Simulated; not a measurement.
The calculation used an electronic-structure code, DFT PBE, scalar-relativistic, plane waves, PAW. The screen uses 420 eV, coarse Γ-centred meshes (up to 0.6 Å⁻¹ on the start cell), Gaussian smearing of 0.15 eV, tolerances of 0.08 eV/Å and 0.8 GPa and 16 steps at most, with the symmetry of each start kept. No spin polarisation. Energies are free energies per atom, good to about 0.1 eV/atom between metallic cells, end volumes are rough, and groups of ends are read at 0.1 Å.

Two trial cells of Nb3GeP3S, not yet relaxed:

A.

```cif
data_structure
_symmetry_space_group_name_H-M 'P6/mmm'
_symmetry_Int_Tables_number 191
_cell_length_a 5.2788
_cell_length_b 5.2788
_cell_length_c 6.8110
_cell_angle_alpha 90.000
_cell_angle_beta 90.000
_cell_angle_gamma 120.000
_cell_volume 164.36
loop_
_atom_site_label
_atom_site_type_symbol
_atom_site_symmetry_multiplicity
_atom_site_Wyckoff_symbol
_atom_site_fract_x
_atom_site_fract_y
_atom_site_fract_z
_atom_site_occupancy
Nb1 Nb 3 g 0.50000 0.00000 0.50000 1
Ge1 Ge 1 a 0.00000 0.00000 0.00000 1
P1 P 3 f 0.50000 0.00000 0.00000 1
S1 S 1 b 0.00000 0.00000 0.50000 1
```

B.

```cif
data_structure
_symmetry_space_group_name_H-M 'P3m1'
_symmetry_Int_Tables_number 156
_cell_length_a 5.3774
_cell_length_b 5.3774
_cell_length_c 6.9123
_cell_angle_alpha 90.000
_cell_angle_beta 90.000
_cell_angle_gamma 120.000
_cell_volume 173.10
loop_
_atom_site_label
_atom_site_type_symbol
_atom_site_symmetry_multiplicity
_atom_site_Wyckoff_symbol
_atom_site_fract_x
_atom_site_fract_y
_atom_site_fract_z
_atom_site_occupancy
Nb1 Nb 3 d 0.48599 0.51401 0.20832 1
Ge1 Ge 1 a 0.00000 0.00000 0.56066 1
P1 P 1 b 0.33333 0.66667 0.30550 1
P2 P 1 b 0.33333 0.66667 0.03348 1
P3 P 1 c 0.66667 0.33333 0.29170 1
S1 S 1 a 0.00000 0.00000 0.33837 1
```

Problem. Does the order of the two change on relaxation?

Solution. As given, A is lower by 8.81 eV/atom. Relaxed, B is lower by 0.20 eV/atom, so the order turns round. A goes from P6/mmm at 20.5 Å³/atom to P6/mmm at 17.1 Å³/atom and gains 0.40 eV/atom. B goes from P3m1 at 21.6 Å³/atom to P3m1 at 25.2 Å³/atom and gains 9.41 eV/atom. The closest pair in A goes from Ge–P, Nb–S and Nb–Nb at 2.64 Å to Ge–S and Nb–P at 2.58 Å. The closest pair in B goes from Ge–S at 1.54 Å to Nb–P at 2.50 Å. At the end: counting P or S atoms around Ge and Nb (for each partner element, those within 1.25 times its shortest distance or 1.15 times the sum of covalent radii, where it is the nearest in units of that sum or under 1.3), A has Nb 4, Ge 8 and B has Nb 5, Ge 1. The lowest end among all the guesses of this search lies 0.60 eV/atom under the better of the two.

No dispersion correction is applied, so the spacing and binding between layers, chains or molecules are poorly described (P3m1), and this can change margins and order among such cells.

Timing: of two of the runs behind this (PBE cell relaxation; inputs of 8 atoms), the shorter took 25 s of wall time and the longer 58 s, on one thread of Intel Xeon Platinum 8488C (Sapphire Rapids). Launch command: `dft run input.yaml --threads 1 --pin off --max-ram 2560MiB --backend cpu --events-out ev --progress --plain --runs-dir out`. The hosts were shared with other jobs. The program was a development build.
